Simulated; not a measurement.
LaP (zincblende), relaxed with r2SCAN. Space group F-43m (No. 216), cubic; a = 6.633 Å in the conventional setting, 36.48 Å³ an atom. La has 4 P at 2.87 Å; P has 4 La at 2.87 Å.

The axes x, y and z are those of this cell:
```
La P
1.0
     0.00000    3.31641    3.31641
     3.31641    0.00000    3.31641
     3.31641    3.31641    0.00000
La P
1 1
Direct
  0.00000 0.00000 0.00000
  0.25000 0.25000 0.25000
```

Unstrained: PBE gives a direct gap of 1.528 eV at W. The r2SCAN gap is direct at W: 1.736 eV. HSE06 gives a direct gap of 2.107 eV at W. Meshes: PBE 6×6×6, r2SCAN 6×6×6, HSE06 4×4×4. Strains are changes of length per length. After each strain the atoms were relaxed again with r2SCAN within the symmetry that the strain leaves, so tilts or polar shifts that break it weren't tested; points keep the names that they have in the unstrained zone. Simulation only: spin-unpolarised, and no claim that this is the phase found in nature.

(1) Estimate what uniaxial +2.56 % along z, other directions held does to the gap.

(2) Estimate what uniaxial +4.52 % along x, other directions held does to the gap.

(3) Apply epitaxial +1.79 % in the plane normal to [111], free normal strain -2.47 %. How far does the gap move, against the unstrained cell?

(4) Order the strained cells by their HSE06 gap, smallest first.
A. uniaxial +4.52 % along x, other directions held
B. uniaxial +2.56 % along z, other directions held
C. epitaxial +1.79 % in the plane normal to [111]

Answers

(1) PBE: the gap goes from 1.528 to 1.497 eV (-0.031 eV); least and direct gap lie within 0.04 eV, so its kind isn't settled. r2SCAN: the gap goes from 1.736 to 1.709 eV (-0.027 eV); the edges go from W to (0.271, -1/2, -0.229). HSE06: the gap goes from 2.107 to 2.085 eV (-0.022 eV); the edges go from W to (0.271, -1/2, -0.229). The r2SCAN energy rises by 3.9 meV an atom.

(2) PBE: the gap goes from 1.528 to 1.469 eV (-0.059 eV); least and direct gap lie within 0.04 eV, so its kind isn't settled. r2SCAN: the gap goes from 1.736 to 1.688 eV (-0.048 eV); least and direct gap lie within 0.04 eV, so its kind isn't settled. HSE06: the gap goes from 2.107 to 2.065 eV (-0.042 eV); the edges go from W to (0.208, -1/2, -0.292). The r2SCAN energy rises by 12.1 meV an atom.

(3) PBE: the gap goes from 1.528 to 1.525 eV (-0.003 eV); least and direct gap lie within 0.04 eV, so its kind isn't settled. r2SCAN: the gap goes from 1.736 to 1.735 eV (-0.001 eV); least and direct gap lie within 0.04 eV, so its kind isn't settled. HSE06: the gap goes from 2.107 to 2.107 eV (0.000 eV); least and direct gap lie within 0.04 eV, so its kind isn't settled. The r2SCAN energy rises by 3.4 meV an atom.

(4) A (2.06 eV), B (2.08 eV), C (2.11 eV).

The runs are scalar-relativistic, without spin-orbit coupling.

Where an edge lies off the special points, it is a point of the mesh or the k point where a search put PBE's edge or least direct gap, reused for the other functionals, whose own edges may lie a little apart.

Coordinates of k points refer to the reciprocal vectors of the primitive cell of the runs.

The meshes of the hybrids are coarse, so their gaps aren't converged to the digits shown.

Wall time of the runs with 2 atoms in the input: PBE single point (4 runs), 0.89 to 2.3 s each; r2SCAN single point (4 runs), 2.1 to 5.3 s each; HSE06 single point (4 runs), 22 to 45 s each. They ran on 4 threads of Arm Neoverse N1 or Arm Neoverse V1. Launch command of the longest: `dft run input.yaml --threads 4 --pin off --max-ram 3686MiB --backend cpu --events-out ev --progress --plain --runs-dir out`. This isn't a like-for-like benchmark. The hosts were shared, and the program was a development build.
